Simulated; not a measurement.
A relaxed cell of SnSe2 is given with its symmetry left out. The cell was found from a proposed guess, not taken from experiment.

Theory: DFT PBE, scalar-relativistic, plane waves, PAW. Cutoff 420 eV, Γ-centred mesh, Gaussian smearing, no spin polarisation.

```
CELL_PARAMETERS angstrom
-3.34545 5.47062 3.38497
3.34545 -5.47062 3.38497
3.34545 5.47062 -3.38497
ATOMIC_POSITIONS crystal
Sn 0.25000 0.25000 0.00000
Sn 0.75000 0.75000 0.00000
Se 0.12441 0.79218 0.91658
Se 0.87559 0.20782 0.08342
Se 0.62441 0.70782 0.33223
Se 0.37559 0.29218 0.66777
```

The zero of energy is the elements' standard structures at the same level; no fitted shifts are applied. The references include grey tin.

**Question.** Find its symmetry and describe it.

**Answer.** Ibam (No. 72). Conventional cell: a = 6.691 Å, b = 10.941 Å, c = 6.770 Å. Sn is surrounded by 4 Se at 2.58 Å and 2 Sn at 3.38 Å; around Se lie 2 Sn at 2.58 Å.

**Question.** What is its formation energy per atom?

**Answer.** −0.292 eV/atom.

**Question.** Is it a metal?

**Answer.** No, the gap on the 6×6×6 mesh is 1.66 eV.

The last run used a 6×6×6 mesh for its 6-atom cell and Gaussian smearing of 0.02 eV. No dispersion correction is applied, so the spacing and binding between layers, chains or molecules are poorly described. Kohn–Sham gaps at this level usually fall short of measured ones. The reference form of Se is held partly by dispersion forces, which this level lacks. Symmetry constrained the relaxation, so the result can be a saddle point. Another cell of the same search, in P-3m1, lies 50 meV/atom lower, so this cell isn't the stable form at this level.

Time and hardware: 3 of the runs behind this (PBE cell relaxation; inputs of 3 to 6 atoms) took 12 to 74 s of wall time each, on one thread of AMD EPYC 9R45 (Zen 5). Launch command: `dft run input.yaml --threads 1 --pin off --max-ram 2560MiB --backend cpu --events-out ev --progress --plain --runs-dir out`. The hosts were shared, so the times are rough. The program was a development build.
